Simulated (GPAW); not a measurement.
The system is PtS.

```
CELL_PARAMETERS angstrom
0.00000 2.89541 2.89541
2.89541 0.00000 2.89541
2.89541 2.89541 0.00000
ATOMIC_POSITIONS crystal
Pt 0.00000 0.00000 0.00000
S 0.25000 0.25000 0.25000
```

The cell comes from a database or a generator and needn't be the stable form of this composition.

Program: GPAW 26.7.0. Alike in all runs: task single point; spin collinear, ferromagnetic start; cell as given; k mesh 6 × 6 × 6; cutoff (eV) 600; smearing gaussian 0.05 eV. Hardware: 1 thread of Arm Neoverse V2, with other jobs on the host.

**Question.** Order these runs on this cell by their wall time, lowest first.
A. level LDA; potentials or basis the program's PAW data sets (release 1.2.1) made for this functional, pw
B. level r2SCAN+U; potentials or basis GPAW PAW data sets (gpaw-data 1.2.1), pw; U Pt d U = 8 eV
C. level r2SCAN; potentials or basis GPAW PAW data sets (gpaw-data 1.2.1), pw; fixed moment (μB) 3.0

**Answer.** A (21 s), C (70 s), B (240 s).

Caveats: the total moment is fixed, so each spin has its own Fermi level (some runs).
